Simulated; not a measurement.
The calculation used an electronic-structure code, DFT PBE, scalar-relativistic, plane waves, PAW. All cells share a 420 eV cutoff and Γ-centred k meshes spaced about 0.3 Å⁻¹ or finer (0.25 for metals, 2π included). No spin polarisation in the final relaxations.

Temperature and zero-point effects are left out. All come from trial cells, and lower structures may exist.

Question: Order these relaxed structures of CuMo7 by energy, lowest first, with the energy over the lowest of them.
A.

```
Cu Mo
1.0
     4.98309    0.00000    0.00000
     0.00000    4.98309    0.00000
     0.00000    0.00000    4.98309
Cu Mo
1 7
Direct
  0.00000 0.00000 0.00000
  0.00000 0.50000 0.75169
  0.00000 0.50000 0.24831
  0.50000 0.24831 0.00000
  0.50000 0.75169 0.00000
  0.75169 0.00000 0.50000
  0.24831 0.00000 0.50000
  0.50000 0.50000 0.50000
```

B.

```
Cu Mo
1.0
     1.58377   -2.19784    0.00000
     1.58377    2.19784    0.00000
     0.00000    0.00000   17.69579
Cu Mo
1 7
Direct
  0.00000 0.00000 0.00000
  0.50000 0.50000 0.37243
  0.00000 0.00000 0.50000
  0.50000 0.50000 0.62757
  0.50000 0.50000 0.87971
  0.50000 0.50000 0.12029
  0.00000 0.00000 0.75474
  0.00000 0.00000 0.24526
```

C.

```
Cu Mo
1.0
    -3.13458    3.13458    3.13458
     3.13458   -3.13458    3.13458
     3.13458    3.13458   -3.13458
Cu Mo
1 7
Direct
  0.00000 0.00000 0.00000
  0.00000 0.50000 0.50000
  0.50000 0.50000 0.50000
  0.50000 0.50000 0.00000
  0.50000 0.00000 0.00000
  0.00000 0.50000 0.00000
  0.50000 0.00000 0.50000
  0.00000 0.00000 0.50000
```

D.

```
Cu Mo
1.0
     3.18679    0.00000    0.00000
     0.00000    3.18679    0.00000
     0.00000    0.00000   12.08893
Cu Mo
1 7
Direct
  0.00000 0.00000 0.00000
  0.50000 0.50000 0.88312
  0.50000 0.50000 0.11688
  0.00000 0.00000 0.23963
  0.50000 0.50000 0.37025
  0.00000 0.00000 0.50000
  0.50000 0.50000 0.62975
  0.00000 0.00000 0.76037
```

Answer: B (0 meV/atom), D (52 meV/atom), A (62 meV/atom), C (82 meV/atom). Forms: B Cu and Mo ordered on bcc sites, Cmmm; D Cu and Mo ordered on bcc sites, P4/mmm; A Pm-3; C Cu and Mo ordered on bcc sites, Im-3m. Counting all near atoms (those within 1.25 times the shortest distance at each site; a plus sign parts nearer from farther groups; a slash parts the counts of unlike sites): B has Cu 8+6, Mo 8+6; D has Cu 10+4, Mo 14/8+6; A has Cu 12, Mo 12/2+12; C has Cu 8+6, Mo 8+6. Even the lowest lies +0.07 eV/atom against the elements.

The k mesh leaves some 4 meV/atom of noise in the energy of each metallic cell. With atoms moved at random, Cmmm and P4/mmm came back. Without a clear test, and held by symmetry: Pm-3 and Im-3m. Some structure types and database cells were kept out of the candidates from the start, so a known form may be missing.

Timing: 8 of the runs behind this (PBE cell relaxation; inputs of 8 atoms) needed 24 s to 4 min of wall time each (median 53 s), on one thread of Intel Xeon at 2.7 GHz. Launch command: `dft run input.yaml --threads 1 --pin off --max-ram 2560MiB --backend cpu --events-out ev --progress --plain --runs-dir out`. The hosts were shared with other jobs. The program was a development build.
